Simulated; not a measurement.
## Cohesive energies along the 3d metals

All numbers below come from DFT, RPBE, plane waves (420 eV) with PAW, scalar-relativistic. (PAW data from PBE, frozen cores regenerated.)

The free atom is spin-polarised, without symmetry, in a box of 14 × 14.4 × 14.8 Å, in the lowest state that the tried spin starts reached (hybrids start from one state alone); no zero-point energy, no spin-orbit coupling, no dispersion.

Rank by cohesive energy per atom, weakest first.
A. scandium (hcp)
B. zinc (hcp)
C. vanadium (bcc)
D. iron (bcc)
E. chromium (bcc)
F. nickel (fcc)
G. copper (fcc)
H. cobalt (hcp)
I. manganese (alpha-Mn (A12))

B (0.74 eV), G (3.04 eV), I (3.24 eV), E (3.56 eV), A (3.74 eV), F (4.17 eV), D (4.29 eV), H (4.38 eV), C (4.85 eV).

Real chromium orders in an incommensurate spin-density wave, which this two-atom cell only mimics. Real scandium is paramagnetic; a moment here is an artefact of the functional.

Timing: 18 timed runs behind this took 1.5 s to 2.4 min of wall time each (median 18 s), on 1 to 8 threads of Arm Neoverse V1 or Arm Neoverse V2 (where recorded). Some hosts were shared with other jobs. The program was a development build.
